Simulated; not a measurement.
Polymorphs of YB₃

Method: DFT PBE, scalar-relativistic, plane waves, PAW. All cells share a 420 eV cutoff and Γ-centred k meshes spaced at most about 0.3 Å⁻¹ (about 0.25 or finer for metals, 2π included). No spin polarisation.

Formation energies are uncorrected and refer to the elements' standard structures at the same level.

All energies are static (0 K, no zero-point motion). Larger cells and other orderings weren't all tried, so the list isn't exhaustive.

Invented guesses were relaxed alike, and ends that match in structure were merged. ΔE counts from the first row. Coordination counts B atoms around Y (those within 1.25 times the shortest such distance or 1.15 times the sum of covalent radii; a plus sign parts nearer from farther groups). The ends were matched against large subsets of the Crystallography Open Database and the Materials Project, so a missing match doesn't prove that a structure is unreported.

```tsv
#	reached from	type and space group	atoms	Å³/atom	coordination	ΔE (meV/atom)	gap on mesh (eV)	in databases
1	a relaxed cell, shaken at random and relaxed again	Pmma (No. 51)	8	11.2	Y 12	0	0.00	no match
2	LaTl3 type (Pm-3m)	Cu3Au (L1_2), Pm-3m (No. 221)	4	11.6	Y 12	1182	0.00	no match
3	TiAl3 (D0_22) type (I4/mmm)	TiAl3 (D0_22), I4/mmm (No. 139)	4	12.1	Y 12	1380	0.00	no match
4	BiF3 (D0_3) type (Fm-3m)	BiF3 (D0_3), Fm-3m (No. 225)	4	11.5	Y 8+6	1412	0.00	no match
```

The lowest: Space group Pmma (No. 51), orthorhombic, a = 8.237 Å, b = 3.115 Å, c = 3.507 Å. Y is surrounded by 12 B at 2.62–2.79 Å and 2 Y at 3.11 Å; B on a site of symmetry m is surrounded by 4 B at 1.72–1.81 Å and 4 Y at 2.69–2.76 Å; around B on a site of symmetry 2/m lie 4 B at 1.80 Å, 2 Y at 2.62 Å and 2 Y at 2.79 Å. Its energy over the elements is −0.20 eV/atom. It lies below the elements, which doesn't yet make it stable against other compounds or structures. An observed structure of this formula, if there is one, may be missing.

```
CELL_PARAMETERS angstrom
8.23668 0.00000 0.00000
0.00000 3.11465 0.00000
0.00000 0.00000 3.50653
ATOMIC_POSITIONS crystal
Y 0.25000 0.00000 0.96410
Y 0.75000 0.00000 0.03590
B 0.51236 0.50000 0.75693
B 0.01236 0.50000 0.24307
B 0.00000 0.00000 0.50000
B 0.50000 0.00000 0.50000
B 0.98764 0.50000 0.75693
B 0.48764 0.50000 0.24307
```

The second: Space group Pm-3m (No. 221), cubic, a = 3.592 Å. Y is surrounded by 12 B at 2.54 Å; B has 4 Y at 2.54 Å and 8 B at 2.54 Å. Counting B atoms around Y, the first and the second both have Y 12. The first holds B–B nets (shortest 1.72 Å); in the second the shortest B–B distance is 2.54 Å. Shaken at random and relaxed again, row 2 falls into row 1, 1.18 eV/atom lower, so it is a saddle point or a shallow minimum. Cells without such a test can be saddle points.

```cif
data_structure
_symmetry_space_group_name_H-M 'Pm-3m'
_symmetry_Int_Tables_number 221
_cell_length_a 3.5920
_cell_length_b 3.5920
_cell_length_c 3.5920
_cell_angle_alpha 90.000
_cell_angle_beta 90.000
_cell_angle_gamma 90.000
_cell_volume 46.35
loop_
_atom_site_label
_atom_site_type_symbol
_atom_site_symmetry_multiplicity
_atom_site_Wyckoff_symbol
_atom_site_fract_x
_atom_site_fract_y
_atom_site_fract_z
_atom_site_occupancy
Y1 Y 1 a 0.00000 0.00000 0.00000 1
B1 B 3 c 0.00000 0.50000 0.50000 1
```

Some types were kept out of the candidates beforehand, so the set may lack a known form.
